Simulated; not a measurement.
The calculation used DFT PBE, scalar-relativistic, plane waves, PAW. All cells share a 420 eV cutoff and Γ-centred k meshes spaced at most about 0.3 Å⁻¹ (about 0.25 or finer for metals, 2π included). No spin polarisation in the final relaxations.

Each of these unrelaxed guesses is relaxed in cell and atoms within its symmetry. A guess keeps its type if space group and coordination stay and the shape of the cell changes little (axis ratios within about 15 %, angles within 6°); the volume may change.

1. BeZn3Te4

Space group P-43m (No. 215). a = 5.744 Å, b = 5.744 Å, c = 5.744 Å, α = 90.00°, β = 90.00°, γ = 90.00°
| atom | site | symmetry | x | y | z |
| --- | --- | --- | --- | --- | --- |
| Be | 1b | -43m | 0.5000 | 0.5000 | 0.5000 |
| Zn | 3d | -42.m | 0.0000 | 0.0000 | 0.5000 |
| Te | 4e | .3m | 0.2500 | 0.2500 | 0.2500 |

2. MgTeSe3

Space group P4mm (No. 99). a = 5.049 Å, b = 5.049 Å, c = 5.050 Å, α = 90.00°, β = 90.00°, γ = 90.00°
```json
{"atom": "Mg", "site": "1b", "symmetry": "4mm", "x": "0.5000", "y": "0.5000", "z": "0.9921"}
{"atom": "Te", "site": "1a", "symmetry": "4mm", "x": "0.0000", "y": "0.0000", "z": "0.4867"}
{"atom": "Se", "site": "2c", "symmetry": "2mm.", "x": "0.5000", "y": "0.0000", "z": "0.4863"}
{"atom": "Se", "site": "1a", "symmetry": "4mm", "x": "0.0000", "y": "0.0000", "z": "0.9866"}
```

3. ScAl4As

Space group P6/mmm (No. 191). a = 3.610 Å, b = 3.610 Å, c = 7.846 Å, α = 90.00°, β = 90.00°, γ = 120.00°
```csv
atom,site,symmetry,x,y,z
Sc,1a,6/mmm,0.0000,0.0000,0.0000
Al,4h,3m.,0.3333,0.6667,0.7444
As,1b,6/mmm,0.0000,0.0000,0.5000
```

Q: Which keep their type?

A: Guess 1 keeps its type.

```
guess  kept  start group  end group  V start (Å³/atom)  V end  b/a and c/a, end over start  nearest neighbours start  nearest neighbours end
    1   yes        P-43m      P-43m               23.7   27.7                   1.00, 1.00          Be 4, Te 4, Zn 4        Be 4, Te 4, Zn 4
    2    no         P4mm       P4mm               25.7   36.1                   1.00, 1.19         Mg 12, Se 2, Te 6      Mg 4, Se 1/4, Te 1
    3    no       P6/mmm     P6/mmm               14.8   18.1                   1.00, 0.56        Al 3, As 12, Sc 12     Al 11, As 14, Sc 14
```

Neighbours count within 15 % of an atom's shortest distance; end groups are read at 0.02 Å (0.05 Å in metals).

No dispersion correction is applied, so the spacing and binding between layers, chains or molecules are poorly described (MgTeSe3 P4mm). Spin–orbit coupling, which can matter for Te, is left out. Cells relaxed within their symmetry can be saddle points.

In counts of neighbours, a slash parts the counts of unlike sites.

Run times: 3 of the runs behind this (PBE cell relaxation; inputs of 5 to 8 atoms) needed 97 s to 2.7 min of wall time each, on one thread of Intel Xeon at 2.5 GHz (Skylake/Cascade Lake). Launch command: `dft run input.yaml --threads 1 --pin off --max-ram 2560MiB --backend cpu --events-out ev --progress --plain --runs-dir out`. The hosts were shared, so the times are rough. The program was a development build.
